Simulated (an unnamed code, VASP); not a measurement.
**Bi2S: VASP beside the unnamed code**

Contents of INCAR:

```
PREC = Accurate
ENCUT = 520
EDIFF = 1E-6
ISMEAR = 0
SIGMA = 0.05
LREAL = F
LASPH = T
NELM = 150
ALGO = Fast
ISIF = 2
LWAVE = F
LCHARG = F
ISPIN = 2
MAGMOM = 0 0 2
LORBIT = 11
LDIPOL = T
IDIPOL = 3
DIPOL = 0.5 0.5 0.312
GGA = PE
IVDW = 12
NBANDS = 29
```

Contents of KPOINTS:

```
regular mesh
0
Gamma
  6 6 1
```

The input POSCAR:

```
Bi2S
1.0
    4.2790191370      0.0000000000      0.0000000000
   -2.1395095685      3.7057392760      0.0000000000
    0.0000000000      0.0000000000     18.7471505502
Bi S
2 1
Direct
    0.3333333333      0.6666666667      0.3065612843
    0.6666666667      0.3333333333      0.2133657587
    0.8888888889      0.1111111111      0.4159112356
```

Input for the unnamed code:

```yaml
crystal:
  lattice:
    - [4.279019137, 0.0, 0.0]
    - [-2.1395095685, 3.705739276, 0.0]
    - [0.0, 0.0, 18.7471505502]
  atoms:
    - { symbol: Bi, position: [0.3333333333, 0.6666666667, 0.3065612843] }
    - { symbol: Bi, position: [0.6666666667, 0.3333333333, 0.2133657587] }
    - { symbol: S, position: [0.8888888889, 0.1111111111, 0.4159112356], spin: 2.0 }
basis:
  ecutwfc: 420
kpoints:
  mp_grid: { grid: [6, 6, 1] }
hamiltonian:
  xc: pbe
  dispersion: d3bj
scf:
  occupations: { method: gaussian, width: 0.05 }
output:
  forces: true
  eigenvalues: true
  populations: true
magnetization:
  spin_polarized: true
efield:
  axis: 3
  dipole_correction: true
  ramp_width: 0.04
```

Alike in both runs: task single point; functional PBE; dispersion D3(BJ); k mesh 6 × 6 × 1; occupations gaussian, width 0.05 eV; collinear spin.

```csv
,VASP,unnamed code
version,VASP 6.6.1,unnamed code
potentials or method,"VASP PAW PBE potentials, release 64 (Bi_d, S)","scalar-relativistic, plane waves, PAW"
plane-wave cutoff (eV),520,420
valence electrons in the cell,36,36
```

The unnamed code gave:

| Item | Value |
| --- | --- |
| gap on the k mesh at the Fermi level (eV) | none |
| rms of the force components (eV/Å) | 0.927 |
| net moment per atom (μB) | 0.04 |
| size of the moment on the site where the two differ most (μB) | 0.09 |

Question: Estimate VASP's values.

Answer: gap on the k mesh at the Fermi level (eV): none; rms of the force components (eV/Å): 0.929; net moment per atom (μB): 0.04; size of the moment on the site where the two differ most (μB): 0.07.

Site moments also hang on the region over which each program counts them. Atom by atom the forces differ by 0.003 eV/Å (rms over components). A gap of «none» marks a metal or a gap that the smearing closes. The unnamed code warned: «seeded_moment_not_kept».

Caveats: spin-orbit coupling is left out, which moves the levels of the heavy elements.

Time and hardware:

- unnamed code: 36 s of wall time on 1 thread of an Arm Neoverse V2, started by `dft run input.yaml --threads 1 --pin off --max-ram 3072MiB --backend cpu --events-out ev --progress --plain --runs-dir out`.

Each time is that of a single run on a shared host, so it is rough. A time includes anything else that the run computed. The unnamed code was a development build. These times show the scale of the cost.
